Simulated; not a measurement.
Ca2SiS4: stable or not

The cell was found from a structure generator's guess, not taken from experiment.

Computed with DFT PBE, scalar-relativistic, plane waves, PAW. Settings of the last relaxation (7-atom cell): 420 eV, 4×4×6 k points, Gaussian smearing of 0.02 eV, no spin polarisation.

```xyz
7
Lattice="6.5991 0.0000 0.0000 0.0000 6.5991 0.0000 0.0000 0.0000 4.5440" Properties=species:S:1:pos:R:3 pbc="T T T"
Ca    3.2995    0.0000    0.0000
Ca    0.0000    3.2995    0.0000
Si    0.0000    0.0000    2.2720
S     5.2025    1.3966    1.3938
S     1.3966    5.2025    1.3938
S     1.3966    1.3966    3.1502
S     5.2025    5.2025    3.1502
```

Formation energies are uncorrected and refer to the elements' standard structures at the same level.

Problem. These tests were run: energy against the elements; phonons on a 1×1×2 q mesh. What do they show?

Solution.

```
                       test                            result
energy against the elements                    −1.379 eV/atom
  phonons on a 1×1×2 q mesh  imaginary modes down to 88i cm⁻¹
```

It fails one test: phonons on a 1×1×2 q mesh. So it isn't even a local minimum.

The reference form of S is held partly by dispersion forces, which this level lacks. The run for the phonons used a 4×4×6 k mesh.

Wall-clock times, where recorded: PBE single point (7 atoms), 16 s; PBE cell relaxation (2 runs, 7 atoms), 80 s to 4 min each; PBE phonon run, 16 min. They ran on one thread of Intel Xeon at 2.5 GHz (Skylake/Cascade Lake). The times give a sense of scale, and aren't a controlled comparison. The hosts were shared, and the program was a development build.
